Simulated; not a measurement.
Computed with an electronic-structure code, DFT PBE, scalar-relativistic, plane waves, PAW. All cells share a 420 eV cutoff and Γ-centred k meshes spaced at most about 0.3 Å⁻¹ (about 0.25 or finer for metals, 2π included). No spin polarisation.

Each guess is relaxed in cell and atoms at zero pressure, on a coarse mesh first where it starts far from rest and then on a converged one. The steps can't lower the symmetry of the start, but it can rise. Energies are static (0 K, no zero-point motion).

Two unrelaxed guesses for Zn2GaO2:

A.

```yaml
crystal:
  lattice:
    - [3.83965, 0.00000, 0.00000]
    - [0.00000, 3.83965, 0.00000]
    - [0.00000, 0.00000, 4.56693]
  atoms:
    - { symbol: Zn, position: [0.00000, 0.50000, 0.00000] }
    - { symbol: Zn, position: [0.50000, 0.00000, 0.00000] }
    - { symbol: Ga, position: [0.00000, 0.00000, 0.50000] }
    - { symbol: O, position: [0.50000, 0.50000, 0.50000] }
    - { symbol: O, position: [0.00000, 0.00000, 0.00000] }
```

B.

```yaml
crystal:
  lattice:
    - [5.03458, 0.00000, 0.00000]
    - [0.00000, 5.03458, 0.00000]
    - [0.00000, 0.00000, 3.20454]
  atoms:
    - { symbol: Zn, position: [0.50000, 0.00000, 0.56074] }
    - { symbol: Zn, position: [0.00000, 0.50000, 0.56074] }
    - { symbol: Ga, position: [0.50000, 0.50000, 0.33893] }
    - { symbol: O, position: [0.50000, 0.00000, 0.08355] }
    - { symbol: O, position: [0.00000, 0.50000, 0.08355] }
```

Task: Which guess leads to the lower structure, and by how much?

Result: B ends lower, by 0.44 eV/atom. A: P4/mmm at 13.5 Å³/atom → P4/mmm at 15.9 Å³/atom; B: P4mm at 16.2 Å³/atom → P4/mmm at 20.3 Å³/atom. Counting O atoms around Ga and Zn (those within 1.25 times the shortest such distance or 1.15 times the sum of covalent radii, 1.27 where that leaves under three; the shortest distance is added where it exceeds 1.18 times the sum of covalent radii), the end of A has Zn 2, Ga 6 from 2.6 Å and the end of B has Zn 2, Ga 4 from 2.7 Å. End of A. Conventional cell: a = 3.900 Å, c = 5.215 Å. Zn has 2 O at 1.95 Å, 4 Zn at 2.76 Å, 4 Ga at 3.26 Å and 4 O at 3.26 Å; around Ga lie 6 O at 2.61–2.76 Å and 8 Zn at 3.26 Å; around O on its first site lie 4 Ga at 2.76 Å (long against the sum of covalent radii); 1 more site not described. End of B. Conventional cell: a = 5.337 Å, c = 3.571 Å. Zn is surrounded by 2 O at 1.79 Å; Ga has 4 O at 2.67 Å (long against the sum of covalent radii); around O lie 2 Zn at 1.79 Å and 2 Ga at 2.67 Å.

Ends held by symmetry can be saddle points. Neither end is the lowest form computed: that has space group P-3m1 (No. 164) and lies 0.38 eV/atom below the better end. In P4/mmm at 20.3 Å³/atom, P4/mmm at 15.9 Å³/atom an odd number of electrons in the primitive cell allows no gap without spin; a larger cell or a magnetic state could open one. Some structure types and database cells were kept out of the candidates from the start, so a known form may be missing.
